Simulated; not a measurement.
Computed with DFT PBE, scalar-relativistic, plane waves, PAW. Cutoff 420 eV, Γ-centred meshes of about 0.25 Å⁻¹ or finer for metals and 0.3 Å⁻¹ for insulators (2π included), Gaussian smearing. No spin polarisation.

Relaxed structures of TeMo₂, with energies over the first row. Coordination counts Te atoms around Mo (those within 1.25 times the shortest such distance or 1.15 times the sum of covalent radii; a plus sign parts nearer from farther groups; a slash parts the counts of unlike sites).

| # | form | sites | V (Å³/atom) | coordination | ΔE (meV/atom) |
| --- | --- | --- | --- | --- | --- |
| 1 | MoSi2 (C11b) type, I4/mmm | Te 2a; Mo 4e | 17.6 | Mo 4+1 | 0 |
| 2 | P-3m1 | Te 1b; Mo 2d | 19.3 | Mo 3 | 1 |

A further structure, relaxed alike:

```cif
data_structure
_symmetry_space_group_name_H-M 'P4/nmm:1'
_symmetry_Int_Tables_number 129
_cell_length_a 4.1874
_cell_length_b 4.1874
_cell_length_c 6.7458
_cell_angle_alpha 90.000
_cell_angle_beta 90.000
_cell_angle_gamma 90.000
_cell_volume 118.28
loop_
_atom_site_label
_atom_site_type_symbol
_atom_site_symmetry_multiplicity
_atom_site_Wyckoff_symbol
_atom_site_fract_x
_atom_site_fract_y
_atom_site_fract_z
_atom_site_occupancy
Te1 Te 2 c 0.00000 0.50000 0.67231 1
Mo1 Mo 2 a 0.00000 0.00000 0.00000 1
Mo2 Mo 2 c 0.00000 0.50000 0.23391 1
```

Question: Place it among the others.

Answer: It is the lowest, 128 meV/atom below row 1, with space group P4/nmm (No. 129) and 19.7 Å³/atom; it is of the Cu2Sb type. Counting Te atoms around Mo, this cell has Mo 4/5 and row 1 has Mo 4+1. Around Te lie 9 Mo at 2.96–3.04 Å; Mo on a site of symmetry -4m2 has 4 Mo at 2.62 Å, 4 Mo at 2.96 Å and 4 Te at 3.04 Å; Mo on a site of symmetry 4mm has 4 Mo at 2.62 Å and 5 Te at 2.96–3.03 Å.

Even the lowest cell shown lies +0.28 eV/atom against the elements' standard structures at this level. For metals, differences of a few meV/atom aren't resolved. Spin–orbit coupling, which can matter for Te, is left out. Trial moments fell under 0.15 μB along the way in P4/nmm, I4/mmm and P-3m1; another start might hold them. With atoms moved at random, the further cell (by 12 meV/atom) fell into a lower structure. Row 1 and row 2 had no clear such test and can be saddle points. Some candidate types were left out of the draw beforehand, so a known form may be missing.

Wall-clock times, where recorded: PBE single point (3 runs, 3 to 6 atoms), 7.5 to 29 s each on one thread; PBE cell relaxation (3 runs, 3 to 6 atoms), 34 s to 3 min each on one thread; PBE phonon run, 8.6 min on 3 threads. They ran on Arm Neoverse V1. Launch command of the longest: `dft run input.yaml --threads 3 --pin off --max-ram 7680MiB --backend cpu --events-out ev --progress --plain --runs-dir out`. This isn't a like-for-like benchmark. The hosts were shared, and the program was a development build.
